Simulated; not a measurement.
# FeBO3: Contact hyperfine fields

Cell: a structure deposited in the COD, ions relaxed with PBE at fixed cell.

```
CELL_PARAMETERS angstrom
2.31300 1.33541 4.83100
-2.31300 1.33541 4.83100
0.00000 -2.67082 4.83100
ATOMIC_POSITIONS crystal
Fe 0.00000 0.00000 0.00000
Fe 0.50000 0.50000 0.50000
B 0.25000 0.25000 0.25000
B 0.75000 0.75000 0.75000
O 0.54798 0.95202 0.25000
O 0.25000 0.54798 0.95202
O 0.95202 0.25000 0.54798
O 0.45202 0.04798 0.75000
O 0.75000 0.45202 0.04798
O 0.04798 0.75000 0.45202
```

Atom numbers follow the list; atoms alike are taken as one site, whose name carries the number of the first.

Level of theory: DFT, PBE+U (U = 4.0 eV on Fe d), plane waves and PAW, scalar-relativistic, collinear spin, 420 eV cutoff, Γ-centred 12×12×12 k-points, Fermi–Dirac smearing 0.05 eV. Start moments as typed (μB): 5 -5 0 0 0 0 0 0 0 0 by atom. The program fits them to the shells of the files, so those used differ somewhat.

B_c = (2μ₀/3)μB(ρ↑ − ρ↓), with the spin density averaged over the Thomson radius around the nucleus, 7.77 T per e/Å³, positive along the up direction of the run. The valence column is what the valence and semicore waves of the PAW files give as listed; the rest comes from solving these waves and the inner shells again in each spin's potential.

(1) What moments and contact fields does each site carry?

## Answers

(1) The cell's net moment is 0.00 μB. One atom of each set is listed; on Fe some atoms of the set carry the same values with the opposite sign.

```json
{"site": "Fe", "atom": "1", "m (μB)": "3.95", "B_c (T)": "-34.8", "valence column (T)": "45.5", "rest (T)": "-80.3"}
{"site": "B", "atom": "3", "m (μB)": "0.00", "B_c (T)": "0.0", "valence column (T)": "0.0", "rest (T)": "0.0"}
{"site": "O", "atom": "5", "m (μB)": "0.00", "B_c (T)": "0.0", "valence column (T)": "0.0", "rest (T)": "0.0"}
```

On Fe the field amounts to -8.8 T per μB of the site's moment: core polarisation sets it against the moment.

At this cell the PBE+U pressure is 8 GPa, so with PBE+U the cell would grow if it were relaxed. The magnetic order is the one that the run reached from its start moments, not necessarily the measured one. Semilocal functionals underestimate core polarisation, so for a given moment the contact field on a magnetic ion comes out too small, by up to a factor of two. Orbital and dipolar fields are left out; they are small for half-filled shells and for d³ or d⁸ ions in regular octahedra, but can rival the contact field on other open-shell ions. The positions come from a relaxation that may have had another order of the moments. The zeros on B and O can come from up and down neighbours that cancel in this order.

Hardware: 4 threads of Intel Xeon Platinum 8259CL CPU @ 2.50GHz (Skylake/Cascade Lake) (x86_64; 48 cores open to the job, memory cap 10.0 GiB, no GPU), a shared host with a load of 0.5 a core. Wall time 2.4 min, CPU time 8.7 min, peak memory 2.6 GiB.
